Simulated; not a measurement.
Single point with PBE, collinear spin. Cutoff 420 eV, PAW datasets, 4×4×4 Γ-centred k mesh, gaussian filling (width 0.061 eV).

Computed maps in the lattice plane spanned by b (left to right, 6.31 Å, 19 points from zero) and c (bottom to top, 6.31 Å, 19 points from zero), 60° apart, at height 0.796 along a. The fields are smooth PAW ones with compensation charges, not the true ones near nuclei.

Valence density. Digits on a logarithmic scale: 0 up to 0.03 e/Å³, each further digit a factor of 1.6, 9 from 1.3 e/Å³ up:
```
4677642223566653222
4799964224678876322
3799996324688888632
2599998523688778863
2369999632578757875
3236898632368877886
4113466421146888886
4100123210014678876
3100000000001356665
2110000000001223443
2332100000012332222
3566420000024665322
4699852000035898642
4799995200026999964
4699998410014899996
5579999620003699997
5567999631001369997
5555676531111235776
4555444322344322344
```

Spin density. Ten even steps from '0' (-0.02 e/Å³) to '9' (0.17 e/Å³):
```
0000000111111111111
1100011111111111111
1121121111111111111
1129482111111111111
1112012111111111111
1111001111111111111
1111100111111111111
1111110111111111111
1111111111111111111
1111111111111111111
1111111111111111111
1111111111111111111
1122001111111111111
0139000111111111100
1013311111111123100
1100192111111111100
1110022111111111100
1101011111111111100
1110101111111111110
```

Task: The cell is Cs2CoF6. Which atoms lie within 0.2 Å of this plane, and where (fractions of b and c)?

Result: F at (0.20, 0.20), F at (0.20, 0.80), F at (0.80, 0.20). The whole cell:
```
Co Cs F
1.0
     0.00000    4.46403    4.46403
     4.46403    0.00000    4.46403
     4.46403    4.46403    0.00000
Co Cs F
1 2 6
Direct
  0.00000 0.00000 0.00000
  0.25000 0.25000 0.25000
  0.75000 0.75000 0.75000
  0.79603 0.20397 0.20397
  0.20397 0.79603 0.79603
  0.20397 0.79603 0.20397
  0.79603 0.20397 0.79603
  0.20397 0.20397 0.79603
  0.79603 0.79603 0.20397
```

Magnetic state (reached from a saved solution, and it need not be the lowest): Co1 up.

Origin: a known structure type with other elements, at an estimated volume, so it need not be a known compound.

Timing: the run behind this (9 atoms in its input) took 87 s (wall time) on 2 threads (processor not recorded). The program was a development build.
